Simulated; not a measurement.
MgS as a honeycomb monolayer was put through the program (plane waves). The geometry is the r2SCAN minimum.

The cell given to it:
```
CELL_PARAMETERS angstrom
4.07691 0.00000 0.00000
-2.03845 3.53071 0.00000
0.00000 0.00000 24.60000
ATOMIC_POSITIONS crystal
Mg 0.33333 0.66667 0.33334
S 0.66667 0.33333 0.33333
```
The sheet repeats along a and b alone.

The log, with set-up remarks and timings taken out:
```
scf.n_extra_bands = 4 over 8 filled bands (N_el = 16.0): the run solves 12 bands
Warning: the atoms were moved onto the symmetric positions of the space group found under crystal.symmetry.tolerance 1.0e-5 (fractional […]
Pseudopotential: Mg, paw, valence charge 10, recommended cutoff 420 eV (normal)
Pseudopotential: S, paw, valence charge 6, recommended cutoff 420 eV (normal)
Functional definition: PBE0
  parameter a = 0.25
  parameter kappa = 0.804
  parameter beta = 0.06672455060314922
  exchange = (1 - a)*pbe_x(kappa = kappa, mu = beta*pi^2/3) + a*exact_x
  correlation = pbe_c(beta = beta)
Crystal: 2 atoms, lattice volume = 354.102 Å³
Basis set: ecut = 420 eV, 6887 PW (Γ)
Bands: 12, of which v1, the nominal top of the filled ones, is band 8 counted from 1 (7 counted from 0)
Symmetry: 12 space group operations
Space group: P-6m2 (ITA 187)
k-points: 7 of 36 (time reversal used)
[warm-up without exact exchange]
SCF 1 stopped early in 2 iterations: F = -2828.060043 eV  dr2 = 6.00e-4
[exact exchange on]
Exchange kernel: α = 0.2500, full range, Wigner–Seitz truncation, v(0) = 18784.8432 eV·Å³, q-mesh 6×6×1
preconditioner: auto → none  [insulator: Δε(μ)=5.226 eV  ℏωp=5.6 eV]
SCF 2 stopped early in 6 iterations: F = -2829.385038 eV  dr2 = 4.05e-7
hybrid outer 1: dexx = +3.659e-3 eV, tail = 2.61e-5 eV
SCF 3 converged in 3 iterations: F = -2829.384992 eV  dr2 = 4.82e-9
hybrid outer 2: dexx = +1.951e-7 eV, tail = 2.82e-8 eV, Δε = 2.05e-3 eV
hybrid SCF converged: 2 outer / 9 inner (+2 warm-up)
Free energy (F): -2829.384992 eV
Fermi energy:    -6.921606 eV
--- Per-component energies (eV) ---
  E_band       = -562.324574
  E_kinetic    = 183.238566
  E_local      = -10787.302744
  E_nonlocal   = 122.918003
  E_hartree    = 5062.824707
  E_xc         = -97.423394
  E_vxc        = -96.849299
  E_exx        = -69.470624
  E_paw        = -853.191346
  E_vpaw       = 28.962426
  E_ewald      = 3609.143832
  E_core_change = -0.121988
--- Forces (eV/Å), atoms counted from 1 ---
  atom   1  Mg      0.00000      0.00000      0.00000
  atom   2  S       0.00000      0.00000      0.00000
--- 2D stress c σ (N/m, compression-positive) ---
       -0.034518       0.000000       0.000000
        0.000000      -0.034518       0.000000
        0.000000       0.000000       0.000000
  P = ½ c Tr σ = -0.0345 N/m
--- Band table (eV; the first three rows and the last of 7) ---
  k-point 0: bands = […, -50.7665, -50.7665, -18.8113, -7.8345, -7.3733, -7.3733, -1.7156, -0.0936, 0.1628, 0.7731]
  k-point 1: bands = […, -50.7671, -50.7667, -18.6951, -8.1610, -7.6618, -7.5125, -1.0254, 0.1478, 0.5757, 1.0092]
  k-point 2: bands = […, -50.7684, -50.7671, -18.4431, -9.3642, -7.7652, -7.2657, -0.1534, 0.3355, 1.1466, 1.6363]
  k-point 6: bands = […, -50.7686, -50.7682, -18.2383, -9.4134, -8.9809, -6.9216, 0.5216, 1.7801, 1.9648, 2.4184]
```

The file bands.tsv (bands near the Fermi energy, numbered from 0, rounded):
```tsv
# k_distance	band_3	band_4	band_5	band_6	band_7	band_8	band_9	band_10	band_11
# fermi_ev = -6.921606
# [0, 0, 0] at k_distance = 0.000000
# [0.5, 0, 0] at k_distance = 0.889791
# [0.3333333333, 0.3333333333, 0] at k_distance = 1.403512
# levels_relative_to = fermi_ev
0.000	-43.845	-11.890	-0.913	-0.452	-0.452	5.206	6.828	7.084	7.695
0.890	-43.846	-11.384	-2.954	-0.959	-0.111	6.814	6.978	9.163	9.571
1.404	-43.847	-11.317	-2.492	-2.059	0.000	7.443	8.702	8.886	9.340
```
In order the rows are Γ, M, K.

Problem. Write the input file that gave this output.

Solution.
```yaml
crystal:
  # lattice and atoms as above
  periodic: [true, true, false]
kpoints:
  mp_grid: { grid: [6, 6, 1] }
  band_path:
    path: [[0.0, 0.0, 0.0], [0.5, 0.0, 0.0], [0.3333333333, 0.3333333333, 0.0]]
    npoints: 1
hamiltonian:
  xc: pbe0
scf:
  occupations: { method: fixed }
  n_extra_bands: 4
output:
  forces: true
  stress: true
  eigenvalues: true
```
A stress in N/m and a mesh with one point along c mark a sheet. A single point prints forces and stress when the output block asks for them. Keys that aren't typed take their defaults; thresholds and the kind of smearing can't be read off these lines.

It took 33 s on 1 × NVIDIA H100 80GB HBM3 with 2 threads of AMD EPYC 7R13 Processor (Zen 3), with other jobs on the host, load about 3.3 per core; peak host memory 2.4 GiB.

Spin-unpolarised throughout. Whether this structure exists isn't addressed.
